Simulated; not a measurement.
CuS: ⁶⁵Cu nuclear quadrupole resonance

Cell: an entry of the Crystallography Open Database (COD) whose atoms were relaxed with PBE, the cell held.

```cif
data_CuS
_symmetry_space_group_name_H-M 'Cmcm'
_symmetry_Int_Tables_number 63
_cell_length_a 3.7630
_cell_length_b 6.5680
_cell_length_c 16.2250
_cell_angle_alpha 90.000
_cell_angle_beta 90.000
_cell_angle_gamma 90.000
loop_
_atom_site_label
_atom_site_type_symbol
_atom_site_symmetry_multiplicity
_atom_site_Wyckoff_symbol
_atom_site_fract_x
_atom_site_fract_y
_atom_site_fract_z
Cu1 Cu 4 c 0.5000 0.8936 0.2500
Cu3 Cu 8 f 0.5000 0.8430 0.6082
S7 S 4 c 0.5000 0.7755 0.7500
S9 S 8 f 0.5000 0.5081 0.5650
```

One atom of each set is listed; the run and its k-mesh use a cell of 12 atoms with edges of 3.78, 3.78, 16.23 Å.

Method: Kohn–Sham DFT, LDA, plane waves and PAW, scalar-relativistic, collinear spin, 420 eV cutoff, Γ-centred 14×14×3 k-points, Fermi–Dirac smearing 0.05 eV. Start moments as typed (μB): 1 on each Cu, none on the rest.

⁶⁵Cu: I = 3/2, Q = -204.0 mb (year-2017 value). Static lattice, zero field.

(1) Predict the zero-field ⁶⁵Cu lines of each site.

(2) And for Cu-63 (I = 3/2, Q = -220.0 mb) on Cu1?

Answers

(1) For I = 3/2 there is one line, ν = (|C_Q|/2)(1 + η²/3)^½.

```json
{"site": "Cu1", "atoms": "2", "V_zz (10²¹ V/m²)": "4.12", "C_Q (MHz)": "-20.3", "η": "0.21", "line frequencies (MHz)": "10.2"}
{"site": "Cu3", "atoms": "4", "V_zz (10²¹ V/m²)": "0.73", "C_Q (MHz)": "-3.58", "η": "0.39", "line frequencies (MHz)": "1.84"}
```

(2) C_Q scales with Q to -21.9 MHz, with lines at 11.0 MHz.

At Cu1 V_zz stands upright on the plane through its three neighbours (within 1°).

At this cell the LDA pressure is -6 GPa, so with LDA the cell would shrink if it were relaxed. The run finds no gap above 0.1 eV (a metal, or nearly one), so the gradients can move by 10 % or more with the k-mesh. The start moments die out, and the run ends without spin.

Hardware: 4 threads of Intel Xeon Platinum 8375C CPU @ 2.90GHz (Ice Lake) (x86_64; 32 cores open to the job, memory cap 10.0 GiB, no GPU), a shared host with a load of 0.3 a core. Wall time 84 s, CPU time 5.2 min, peak memory 2.6 GiB.
